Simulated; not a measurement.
input.yaml

```yaml
crystal:
  lattice:
    - [4.9177413943, 0.0, 0.0]
    - [-2.4588706971, 4.2588889767, 0.0]
    - [0.0, 0.0, 28.0]
  atoms:
    - { symbol: Lu, position: [0.3333333333, 0.6666666667, 0.5129221548] }
    - { symbol: Bi, position: [0.6666666667, 0.3333333333, 0.4870778452] }
  periodic: [true, true, false]
basis:
  ecutwfc: 420
kpoints:
  mp_grid: { grid: [6, 6, 1] }
  band_path:
    path:
      - [0, 0, 0]
      - [0.5, 0, 0]
      - [0.3333333333333, 0.3333333333333, 0]
      - [0, 0, 0]
    npoints: 16
hamiltonian:
  xc: pbe
  dispersion: d3bj
scf:
  occupations: { method: gaussian, width: 0.02 }
output:
  forces: true
  stress: true
  eigenvalues: true
  hubbard: { sites: [{ species: Lu, l: f }] }
  populations: true
  dos: { projected: true, de: 0.02, nscf_kmesh: { grid: [12, 12, 1] } }
  bader: true
  write_density: true
  write_potential: true
  elf: true
  volumetric_format: npy
```

Command:
```bash
dft run input.yaml --threads 2 --pin off --max-ram 5632MiB --backend cpu --events-out ev --progress --plain --runs-dir out
```

These are results of DFT PBE+D3(BJ), scalar-relativistic, plane waves, PAW, not measurements.

Part of what the program printed, abridged:

```
Lu: projections on atomic orbitals take those of the free atom [Kr 4d10] 4f14 5s2 5p6 5d1 6s2, of charge +0.00 (hamiltonian.pseudopotentials.projection_atoms); the dataset's partial waves leave at most 5.1e-5 of an orbital's norm unspanned inside its sphere
Pseudopotentials: kind: paw
Pseudopotential: Lu, paw, valence charge 25, recommended cutoff 420 eV (normal)
Pseudopotential: Bi, paw, valence charge 15, recommended cutoff 420 eV (normal)
Functional definition: PBE
Crystal: 2 atoms, lattice volume = 586.435 Å³
Basis set: ecut = 420 eV, 11487 PW (Γ), exchange–correlation on 72×72×384 points (8 copies of the dense FFT grid, shifted against one another)
Bands: 24, of which v1, the nominal top of the filled ones, is band 20 counted from 1 (19 counted from 0)
Symmetry: 6 space group operations
Space group: P3m1 (ITA 156), of the structure as read, at distance tolerance 8.4e-5 Å
k-points: 7 of 36 (time reversal used)
Initial density: superposition of atomic densities (neutral atoms: chi_scale 0, normalization atom), corrected by the library's trained network
Initial wavefunctions: pseudopotential atomic-orbital guess
Functional: x = pbe(κ = 0.804, μ = 0.21951497), c = pbe(β = 0.06672455)
SCF iter   1: F=—  HF=-27128.547151 eV  |F-HF|=—  |Δ(HF+E_count)|=         —  Δρ=1.28e-3  dr2=1.64e-2  ethr=1.77e-3  ⟨swp⟩=12.3  Hψ=1195  notcnv=0
SCF iter   2: F=—  HF=-27128.548816 eV  |F-HF|=—  |Δ(HF+E_count)|=   1.66e-3  Δρ=5.87e-4  dr2=3.35e-3  ethr=4.09e-5  ⟨swp⟩=4.0  Hψ=444  notcnv=0
SCF iter   3: F=—  HF=-27128.549924 eV  |F-HF|=—  |Δ(HF+E_count)|=   1.11e-3  Δρ=3.00e-4  dr2=5.89e-4  ethr=8.37e-6  ⟨swp⟩=3.1  Hψ=383  notcnv=0
SCF iter   4: F=—  HF=-27128.549465 eV  |F-HF|=—  |Δ(HF+E_count)|=   4.60e-4  Δρ=1.33e-4  dr2=1.12e-4  ethr=1.47e-6  ⟨swp⟩=3.1  Hψ=385  notcnv=0
SCF iter   5: F=—  HF=-27128.549524 eV  |F-HF|=—  |Δ(HF+E_count)|=   5.96e-5  Δρ=5.06e-5  dr2=2.80e-5  ethr=2.79e-7  ⟨swp⟩=2.9  Hψ=368  notcnv=0
SCF iter   6: F=—  HF=-27128.549545 eV  |F-HF|=—  |Δ(HF+E_count)|=   2.13e-5  Δρ=1.97e-5  dr2=9.30e-6  ethr=7.01e-8  ⟨swp⟩=2.1  Hψ=312  notcnv=0
SCF iter   7: F=—  HF=-27128.549544 eV  |F-HF|=—  |Δ(HF+E_count)|=   1.20e-6  Δρ=1.13e-5  dr2=7.14e-7  ethr=2.32e-8  ⟨swp⟩=2.9  Hψ=279  notcnv=0
SCF iter   8: F=—  HF=-27128.549545 eV  |F-HF|=—  |Δ(HF+E_count)|=   7.65e-7  Δρ=3.59e-6  dr2=1.02e-7  ethr=1.79e-9  ⟨swp⟩=3.0  Hψ=341  notcnv=0
SCF iter   9: F=-27128.549545 eV  HF=-27128.549545 eV  |F-HF|=5.31e-9  |Δ(HF+E_count)|=   2.72e-8  Δρ=9.39e-7  dr2=5.69e-9  ethr=2.50e-10  ⟨swp⟩=17.9  Hψ=1910  notcnv=0
SCF 1 converged in 9 iterations: F = -27128.549545 eV  dr2 = 5.69e-9
SCF converged after 9 iterations
Free energy (F): -27128.549545 eV
Harris-Foulkes:  -27128.549545 eV  (|F-HF|=5.31e-9)
Internal energy: -27128.549545 eV  (E = F + TS)
E sigma→0 (E₀):  -27128.549545 eV
Fermi energy:    -4.036959 eV
--- Per-component energies (eV) ---
  E_band       = -766.199670
  E_kinetic    = 718.226143
  E_local      = -52843.563267  (includes V_loc(G=0)·N_el)
  E_nonlocal   = 1135.167288
  E_hartree    = 25278.111453
  E_xc         = -366.339038
  E_vxc        = -398.533906  (∫ρ·V_xc dr)
  E_paw        = -18038.161119  (= ΣΔE_a)
  E_vpaw       = 66.288685  (= ΣTr[D̂ρ^β])
  E_aug_tail   = -0.000405  (compensation charges beyond the density's cutoff)
  E_ewald      = 16988.279969
  E_disp       = -0.270568  (pairwise vdW)
  E_smearing   =  0.000000  (= −TS)
--- Forces (eV/Å), atoms counted from 1 ---
  atom   1  Lu     0.00000000     0.00000000     0.00001672
  atom   2  Bi     0.00000000     0.00000000    -0.00003948
--- 2D stress c σ (N/m, compression-positive) ---
        0.001394       0.000000       0.000000
        0.000000       0.001394       0.000000
        0.000000       0.000000       0.000000
  P = ½ c Tr σ = 0.0014 N/m
--- Band table (eV; the first three rows of 7) ---
  k-point 0: bands = ["-61.2370", "-32.1054", "-31.8067", "-31.8067", "-25.3874", "-25.3874", "-25.3731", "-25.3663", "-25.3663", "-13.9836", "-9.9995", "-9.9819", "-9.9819", "-9.9349", "-9.9349", "-9.8569", "-9.8481", "-5.3374", "-5.1280", "-5.1280", "-3.4684", "-1.8651", "-1.8651", "-1.2644"]
  k-point 1: bands = ["-61.2370", "-32.1051", "-31.8077", "-31.8062", "-25.3949", "-25.3900", "-25.3716", "-25.3656", "-25.3655", "-13.8875", "-10.0000", "-9.9821", "-9.9818", "-9.9341", "-9.9340", "-9.8583", "-9.8498", "-5.8011", "-5.0254", "-5.0126", "-3.1594", "-1.9186 (-1.9186°)", "-1.9132", "-1.0326"]
  k-point 2: bands = ["-61.2370", "-32.1045", "-31.8098", "-31.8053", "-25.4076", "-25.3947", "-25.3705", "-25.3647", "-25.3642", "-13.6839", "-10.0013", "-9.9826", "-9.9818", "-9.9322", "-9.9313", "-9.8610", "-9.8564", "-6.4201", "-4.7886", "-4.7564", "-2.8064", "-2.1071", "-1.9419", "-1.6039"]
  ° read free of the cell's end (the report's vacuum.weakly_bound_levels)
--- Löwdin populations: 2 sites ---
  site symbol       q [e]
     0     Lu     24.2396
     1     Bi     15.6586
  spilling = 0.002546 (of n_electrons = 40.000000)
--- Bader charges: 2 sites ---
  site symbol  charge [e]  shift [e]
     0     Lu      1.4522     0.0001
     1     Bi     -1.4522     0.0001
  estimated error of the sums over rays = 3.0e-4 e
--- Occupation matrices: 1 shell (Löwdin-built; ε = 2.00e-2, provisional) ---
  Lu0 f_4F: site group C3v (3m)
  Lu0 f_4F -      Tr n = 6.9990  λ = 1.000 1.000 1.000 1.000 1.000 1.000 1.000  [7× z3 0.14 E(0.57)]
  Tr n, λ and their labels are of the run-group-symmetrised matrices; stabiliser: 12 of 12 elements of G0×{1,Θ} (closed), max defect 7.5e-15 at τ = 4.2e-3
```

Self-consistency was reached.

The run took 40 s on 2 threads of Arm Neoverse V1, with other jobs on the host, peak memory 0.85 GiB.

Spin-orbit coupling is left out, which matters for the bands of heavy elements. The sheet is a generated trial structure of the honeycomb type, which may not exist.
